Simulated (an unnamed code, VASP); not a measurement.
# Cross-check of C (start site: C_i (10-fold void)) between VASP and the unnamed code

Aim: how closely do two programs agree when they are given the same cell, functional and k mesh? The cell is taken from a series of runs on this material, whose earlier steps may have relaxed, scaled, displaced or heated it; both programs get it as it stands.

Calculated with the unnamed code; plane waves, with VASP 6.6.1 beside it; r2SCAN.

## 1. The structure

The cell holds 129 atoms: 129 C. Cell: a = 10.052 Å, b = 10.052 Å, c = 10.052 Å, α = 60.0°, β = 60.0°, γ = 60.0°. It derives from C (C (Fd-3m)). Nearest the centre at fractional (0.188, 0.688, 0.688): C129 at 1.12 Å, C55 at 1.50 Å, C63 at 1.50 Å, C31 at 1.59 Å, C61 at 1.60 Å, C24 at 1.82 Å, C30 at 1.83 Å, C32 at 1.83 Å. The cell carries charge +2.

## 2. VASP: single point, r2SCAN

With cell and atoms fixed, the geometry can't cause a difference; cores, projectors, grids and the points listed under the comparison can.

Lines of VASP's logs that name or quote its potential files are left out.

The input, INCAR:

```
SYSTEM = C
PREC = Accurate
ENCUT = 580
EDIFF = 1E-06
NELM = 120
ISMEAR = -1
SIGMA = 0.01
LREAL = Auto
ALGO = Normal
METAGGA = R2SCAN
LASPH = .TRUE.
NELECT = 514
NBANDS = 352
LORBIT = 11
LWAVE = .FALSE.
LCHARG = .FALSE.
ISIF = 2
ISYM = 0
GGA_COMPAT = .FALSE.
EFERMI = MIDGAP
LMIXTAU = .TRUE.
KPAR = 4
```

The input, POSCAR:

```
C
1.0
    0.0000000000      7.1076060000      7.1076060000
    7.1076060000      0.0000000000      7.1076060000
    7.1076060000      7.1076060000      0.0000000000
C
129
Direct
    0.0003302699      0.0004930322      0.9982620806
    0.0625791947      0.0634578232      0.0605770521
[... 2 atom lines left out ...]
    0.9983191592      0.0026186022      0.4970737619
    0.0605485765      0.0658100213      0.5593031793
    0.9960331378      0.0050528155      0.7472455351
[... 2 atom lines left out ...]
    0.0626166782      0.3136782348      0.0607247759
[... 6 atom lines left out ...]
    0.0007704629      0.5006817508      0.9970509034
    0.0648126577      0.5630758086      0.0589382939
[... 3 atom lines left out ...]
    0.0605712513      0.5643902230      0.5593258540
    0.9967770376      0.5012160536      0.7470181498
    0.0516275947      0.5673115520      0.8094595380
    0.0009127938      0.7515312656      0.9967168320
    0.0626379077      0.8131047548      0.0606335701
[... 2 atom lines left out ...]
    0.9983247222      0.7517954547      0.4970793250
    0.0597340368      0.8159391878      0.5584886396
    0.9935309210      0.7550063238      0.7465801749
    0.0513233112      0.8226279332      0.8089919914
[... 2 atom lines left out ...]
    0.2493523960      0.0023044052      0.2468723806
[... 1 atom line left out ...]
    0.2484909324      0.0050528155      0.4947877405
[... 1 atom line left out ...]
    0.2494478201      0.0007607271      0.7482024228
[... 1 atom line left out ...]
    0.2497707638      0.2517266988      0.9990853717
[... 5 atom lines left out ...]
    0.2494370302      0.2516413099      0.7481916329
    0.3119566840      0.3157732837      0.8107112868
    0.2554429319      0.4873868010      0.0183065186
[... 3 atom lines left out ...]
    0.2482635470      0.5012160536      0.4955316403
    0.3107049352      0.5673115520      0.5503821974
    0.2377863050      0.5059488748      0.7365409076
    0.3578383675      0.5175748551      0.8565929702
    0.2496673399      0.7494584142      0.9988154414
[... 1 atom line left out ...]
    0.2493134119      0.7515078453      0.2468400241
    0.3115833199      0.8156804969      0.3072234733
    0.2478255722      0.7550063238      0.4922855237
    0.3102373887      0.8226279332      0.5500779140
    0.2365984502      0.7718218253      0.7353530530
    0.3117039776      0.8119053183      0.8104585802
[... 14 atom lines left out ...]
    0.5003307690      0.2517266988      0.7485253665
[... 5 atom lines left out ...]
    0.4982963007      0.5006817508      0.4995250656
    0.5601836912      0.5630758086      0.5635672604
    0.5195519158      0.4873868010      0.7541975347
[... 3 atom lines left out ...]
    0.4995181417      0.7510570649      0.2484135836
[... 1 atom line left out ...]
    0.4979622292      0.7515312656      0.4996673964
[... 1 atom line left out ...]
    0.5000608387      0.7494584142      0.7484219427
[... 7 atom lines left out ...]
    0.7481177779      0.0023044052      0.7481069988
[... 17 atom lines left out ...]
    0.7496589808      0.7510570649      0.9982727444
[... 5 atom lines left out ...]
    0.7480854214      0.7515078453      0.7480680147
    0.8084688706      0.8156804969      0.8103379226
    0.2668106662      0.6100100710      0.7655652689
```

The input, KPOINTS:

```
Points of the shifted mesh
8
Reciprocal
 0.2500000000  0.2500000000  0.2500000000 1
 0.2500000000  0.2500000000  0.7500000000 1
 0.2500000000  0.7500000000  0.2500000000 1
 0.2500000000  0.7500000000  0.7500000000 1
 0.7500000000  0.2500000000  0.2500000000 1
 0.7500000000  0.2500000000  0.7500000000 1
 0.7500000000  0.7500000000  0.2500000000 1
 0.7500000000  0.7500000000  0.7500000000 1
```

The projector-augmented-wave data sets are C (PBE family, release 64).

Run with:

```bash
$ mpirun -np 16 vasp_std
```

Numbers of over 12 decimals in the logs are rounded to 6 here.

Log:

```text
[banner, memory and clock lines left out]
running   16 mpi-ranks, on    1 nodes
[...]
|                                                                             |
|           W    W    AA    RRRRR   N    N  II  N    N   GGGG   !!!           |
|           W    W   A  A   R    R  NN   N  II  NN   N  G    G  !!!           |
|           W    W  A    A  R    R  N N  N  II  N N  N  G       !!!           |
|           W WW W  AAAAAA  RRRRR   N  N N  II  N  N N  G  GGG   !            |
|           WW  WW  A    A  R   R   N   NN  II  N   NN  G    G                |
|           W    W  A    A  R    R  N    N  II  N    N   GGGG   !!!           |
|                                                                             |
|     For optimal performance we recommend to set                             |
|       NCORE = 2 up to number-of-cores-per-socket                            |
|     NCORE specifies how many cores store one orbital (NPAR=cpu/NCORE).      |
|     This setting can greatly improve the performance of VASP for DFT.       |
[...]
DAV:   5    -0.142552003856E+04   -0.67918E-01   -0.67793E-01  7040   0.130E+00BRMIX: very serious problems
 the old and the new charge density differ
 old charge density:   516.00000 new  514.00000
BRMIX: very serious problems
 the old and the new charge density differ
 old charge density:   516.00000 new  514.00000
BRMIX: very serious problems
 the old and the new charge density differ
 old charge density:   516.00000 new  514.00000
BRMIX: very serious problems
 the old and the new charge density differ
 old charge density:   516.00000 new  514.00000
    0.421E+01
DAV:   6    -0.134397646742E+04    0.81544E+02   -0.28812E+01  6528   0.988E+00    0.306E+01
DAV:   7    -0.123074656019E+04    0.11323E+03   -0.89017E+00  6960   0.718E+00    0.743E+00
DAV:   8    -0.127501562453E+04   -0.44269E+02   -0.28305E+01  6368   0.960E+00    0.676E+00
DAV:   9    -0.126619089313E+04    0.88247E+01   -0.18981E+00  6384   0.315E+00    0.577E+00
[...]
DAV:  19    -0.127763291338E+04   -0.66220E-04   -0.91737E-05  6256   0.289E-02    0.222E-02
DAV:  20    -0.127763291175E+04    0.16238E-05   -0.75179E-06  6632   0.714E-03    0.130E-02
DAV:  21    -0.127763291083E+04    0.92620E-06   -0.37608E-06  5792   0.477E-03
   1 F= -.12776329E+04 E0= -.12776329E+04  d E =-.481843E-15
```

From OUTCAR (step 2):

```text
  FREE ENERGIE OF THE ION-ELECTRON SYSTEM (eV)
  ---------------------------------------------------
  free  energy   TOTEN  =     -1277.6329108265 eV

  energy  without entropy=    -1277.6329108265  energy(sigma->0) =    -1277.63291083
```

The run ends at a pressure of 3.10 GPa, with forces up to 1.1 eV/Å.

## 3. The unnamed code: single point, r2SCAN

The unnamed code runs on its default PAW (the set named soft_2) files.

The same cell, functional, mesh and smearing now go to the unnamed code.

The input, input.yaml:

```yaml
crystal:
  checkpoint: "../qp2.relax.run"
  host: checkpoint
total_charge: 2
basis:
  ecutwfc: 500
  xc_grid: 2
hamiltonian:
  xc: r2scan
kpoints:
  mp_grid: { grid: [2, 2, 2], shift: [0.5, 0.5, 0.5] }
scf:
  occupations: { method: fermi_dirac, width: 0.01 }
  max_iter: 80
output:
  forces: true
  eigenvalues: true
  charged_corrections:
    epsilon: 5.87
    static_epsilon: 5.87
    defect_position: [0.1875, 0.6875, 0.6875]
  eigenstates: { localisation: true }
  populations: true
checkpoint:
  write: "../qp2.r2scan.run"
  compress: false
  write_wavefunctions: false
  write_every: 100000
```

Run with:

```bash
$ dft run input.yaml --threads 8 --pin off --max-ram 22609MiB --backend cpu --events-out ev --progress --plain --runs-dir out
```

Log:

```text
crystal.checkpoint: the structure is that of <dir>, a `relax` run, at its step 17: its result, under pbesol at a charge of 2 e; 129 atoms read, 0 with a starting moment; this deck's functional is r2scan; no density is read with it (checkpoint.read); crystal.structure_sha256 for this input is
Engine: dft, aarch64-unknown-linux-gnu
Pseudopotentials: kind: paw
Pseudopotential: C, paw, valence charge 4, recommended cutoff 500 eV (meta_gga), C.paw
Functional definition: r2SCAN
  parameter k0 = 0.174
  parameter k1 = 0.065
  parameter a1 = 4.9479
  exchange = r2scan_x(k0 = k0, k1 = k1, a1 = a1)
  correlation = r2scan_c
Crystal: 129 atoms, lattice volume = 718.125 Å³
Basis set: ecut = 500 eV, 18149 PW (Γ), exchange–correlation on 150×150×150 points (8 copies of the dense FFT grid, shifted against one another)
Bands: 386, of which v1, the nominal top of the filled ones, is band 257 counted from 1 (256 counted from 0)
Symmetry: 1 space group operations
Space group: P1 (ITA 1), of the structure as read, at distance tolerance 9.0e-5 Å
k-points: 4 of 8 (time reversal used)
Non-local potential: C, projectors of the file, l = 0: 2, l = 1: 2, l = 2: 1
PAW form: soft (Blöchl's): semilocal exchange-correlation on the pseudo side does not see the compensation charge
PAW frozen core: C, regenerated for the run's functional (the file was generated under x = pbe(κ = 0.804, μ = 0.219515), c = pbe(β = 0.066725))
PAW one-centre angular grid: C, 302 points (default); XC on 239 of its mesh's 2573 points in the sphere
Initial density: superposition of atomic densities (neutral atoms scaled as one to the charged cell's electrons: chi_scale 0, normalization atom), corrected by the library's trained network
Initial wavefunctions: pseudopotential atomic-orbital guess
Functional: x = r2scan, c = r2scan; τ floored in thin density (d = 2e-4 eV/Å³)
SCF iter   1: F=—  HF=-32464.611190 eV  |F-HF|=—  |Δ(HF+E_count)|=         —  Δρ=1.46e-2  dr2=3.34e0  dr2_τ=2.54e1  ethr=1.77e-3  ⟨swp⟩=6.0  Hψ=6934  notcnv=0  defer=125
preconditioner: auto → Resta (q_TF=auto, 2.580 Å⁻¹)  ε∞=4.0  [insulator: Δε(μ)=1.731 eV  Ē_g=18.082 eV  σ=0.010 eV  W_gap=1.00  n_scr=180 (ndim 8)  ℏωp=31.4 eV  f_vac=0.000  D(μ)=0.00/eV (n_scr^D=0)  ε∞_Penn≈4.0]
SCF iter   2: F=—  HF=-32467.520440 eV  |F-HF|=—  |Δ(HF+E_count)|=    2.91e0  Δρ=7.85e-3  dr2=3.65e-1  dr2_τ=3.80e-2  ethr=6.50e-4  ⟨swp⟩=3.0  Hψ=2346  notcnv=0  defer=495
SCF iter   3: F=—  HF=-32467.497011 eV  |F-HF|=—  |Δ(HF+E_count)|=   2.34e-2  Δρ=2.82e-3  dr2=2.35e-2  dr2_τ=1.67e-3  ethr=7.11e-5  ⟨swp⟩=3.5  Hψ=2121  notcnv=0  defer=495
SCF iter   4: F=—  HF=-32467.497397 eV  |F-HF|=—  |Δ(HF+E_count)|=   3.86e-4  Δρ=4.95e-4  dr2=3.14e-3  dr2_τ=2.70e-4  ethr=4.57e-6  ⟨swp⟩=3.5  Hψ=2110  notcnv=0  defer=495
SCF iter   5: F=—  HF=-32467.497064 eV  |F-HF|=—  |Δ(HF+E_count)|=   3.33e-4  Δρ=9.29e-5  dr2=3.50e-5  dr2_τ=7.57e-6  ethr=6.11e-7  ⟨swp⟩=2.0  Hψ=2089  notcnv=0  defer=495
SCF iter   6: F=—  HF=-32467.496390 eV  |F-HF|=—  |Δ(HF+E_count)|=   6.75e-4  Δρ=2.54e-5  dr2=3.88e-6  dr2_τ=5.04e-7  ethr=6.82e-9  ⟨swp⟩=2.0  Hψ=2572  notcnv=0  defer=495
SCF iter   7: F=—  HF=-32467.496390 eV  |F-HF|=—  |Δ(HF+E_count)|=   8.69e-7  Δρ=5.31e-6  dr2=1.85e-7  dr2_τ=4.41e-8  ethr=7.55e-10  ⟨swp⟩=2.0  Hψ=2077  notcnv=0  defer=495
SCF iter   8: F=-32467.496390 eV  HF=-32467.496390 eV  |F-HF|=1.86e-9  |Δ(HF+E_count)|=   4.98e-9  Δρ=1.12e-6  dr2=5.44e-9  dr2_τ=1.10e-9  ethr=1.95e-11  ⟨swp⟩=15.2  Hψ=9700  notcnv=0
SCF 1 converged in 8 iterations: F = -32467.496390 eV  dr2 = 5.44e-9
  greatest PAW one-centre occupation: 0.748 electrons in one spin orbital (limit 2), on the C atom at site 55 (counted from 0), in its partial waves of l = 0
SCF converged after 8 iterations
Free energy (F): -32467.496390 eV
Harris-Foulkes:  -32467.496390 eV  (|F-HF|=1.86e-9)
Internal energy: -32467.496390 eV  (E = F + TS)
E sigma→0 (E₀):  -32467.496390 eV
Fermi energy:    13.733464 eV
--- Per-component energies (eV) ---
  E_band       = 2038.467008
  E_kinetic    = 11909.634741
  E_local      = -7767.544617  (includes V_loc(G=0)·N_el)
  E_nonlocal   = 3400.782166
  E_hartree    = 1718.211542
  E_xc         = -6179.423454
  E_vxc        = -8539.108194  (∫ρ·V_xc dr)
  E_paw        = -12996.736742  (= ΣΔE_a)
  E_vpaw       = -852.337276  (= ΣTr[D̂ρ^β])
  E_aug_tail   = 0.000552  (compensation charges beyond the density's cutoff)
  E_vtau       = 450.614355  (kinetic-family band-sum trace: ∫τ·v_τ [+ j·A + Jᵃ·Aᵃ] dr)
  E_ewald      = -22549.224767
  E_core_change = -3.195812  (= ΣΔE_core)
  E_smearing   = -0.000000  (= −TS)
  E_closure    = -0.000000  (closes the sum)
  E_deformation_potential = 43.944979  (in the stress; not in F)
  Σ components = -32467.496390   (vs F -32467.496390, Δ=0.00e0)
--- Forces (eV/Å), atoms counted from 1 ---
  atom   1  C      0.04209552     0.03398305     0.04070066
  atom   2  C     -0.03382028    -0.01409969    -0.02043783
  atom   3  C      0.04088464     0.01371706     0.02518300
[...]
k-point 3: bands = [... 253 lower, 12.4017, 12.4768, 13.0081, 13.0566, 14.0757, 14.3658, 18.4150, 18.6022, ... 125 higher]
--- Löwdin populations: 129 sites ---
  site symbol       q [e]
     0      C      3.9747
     1      C      3.9741
     2      C      3.9748
     3      C      3.9745
     4      C      3.9754
     5      C      3.9786
     6      C      3.9679
     7      C      3.9770
     8      C      3.9746
     9      C      3.9747
    10      C      3.9746
    11      C      3.9770
    12      C      3.9699
    13      C      3.9775
    14      C      3.9700
    15      C      3.9769
    16      C      3.9793
    17      C      3.9948
    18      C      3.9681
    19      C      3.9768
    20      C      3.9699
    21      C      3.9783
    22      C      3.9676
    23      C      3.9526
[...]
121      C      3.9693
   122      C      3.9747
   123      C      3.9740
   124      C      3.9747
   125      C      3.9743
   126      C      3.9761
   127      C      3.9687
   128      C      3.7081
  spilling = 0.003898 (of n_electrons = 514.000000)
```

Run time: 98 s. Hardware: 8 threads of Arm Neoverse V2, shared host; peak memory 6.5 GiB.

## 4. Side by side

Known differences besides the potentials themselves: VASP keeps PBE cores, the unnamed code makes them for the functional; the cutoff is 500 eV in the unnamed code and 580 eV in VASP (PREC = Accurate, projectors in real space). Total energies have different zeros and are not compared.

Compared:

| quantity | unnamed code | VASP | difference |
| --- | --- | --- | --- |
| gap on the k mesh (eV) | 0.677 | 0.693 | -0.016 |

Forces on 8 of the 129 atoms, those with the largest forces and the largest differences (eV/Å; atoms numbered as in POSCAR):

| atom | unnamed code x, y, z | VASP x, y, z |
| --- | --- | --- |
| C7 | 0.030, 0.031, 0.164 | 0.033, 0.030, 0.181 |
| C37 | 0.162, 0.037, 0.028 | 0.180, 0.029, 0.033 |
| C49 | 0.170, 0.073, 0.000 | 0.217, 0.072, -0.040 |
| C55 | 0.070, -0.329, 0.071 | 0.026, -0.329, 0.025 |
| C56 | 0.029, -1.123, 0.035 | 0.031, -1.076, 0.032 |
| C63 | 0.056, 0.038, 0.063 | 0.105, 0.039, 0.105 |
| C87 | 0.008, 0.071, 0.165 | -0.040, 0.071, 0.216 |
| C129 | -0.152, 1.076, -0.161 | -0.155, 1.032, -0.156 |

The forces differ by 8.6 meV/Å r.m.s., which is 9.4 % of the r.m.s. force of 0.091 eV/Å (both taken over all components). A gap on the mesh is an upper bound, since the band edges may lie between its points. The cell carries a charge of +2 e against a uniform background, so its pressure also hangs on how the neutralising background is counted, and in a defect's cell a gap may be the spacing between its levels.

## 5. Outcome

```json
{
 "r.m.s. force difference (single point, r2SCAN)": "8.6 meV/Å"
}
```

In words: The r.m.s. force difference is 8.6 meV/Å (single point, r2SCAN), within the 12 meV/Å picked in this series as the mark of a large difference. Such differences can come from data sets, numerical settings and the points named under the comparisons, not from the functional's error against experiment.

[Lines on the potential files, build, host, timing and source positions are cut from VASP's logs without a mark.]

[Logs are printed without paths, hosts, clocks, repeated set-up lines and the standing remarks that a program may print on its own settings, such as how far it seeks lower states.]

[Hosts, paths, dates, database ids (printed as entryN), source tags and the programs' standing remarks are cut or masked in the printed files.]

[VASP runs that did not converge can be left out without a line of their own.]
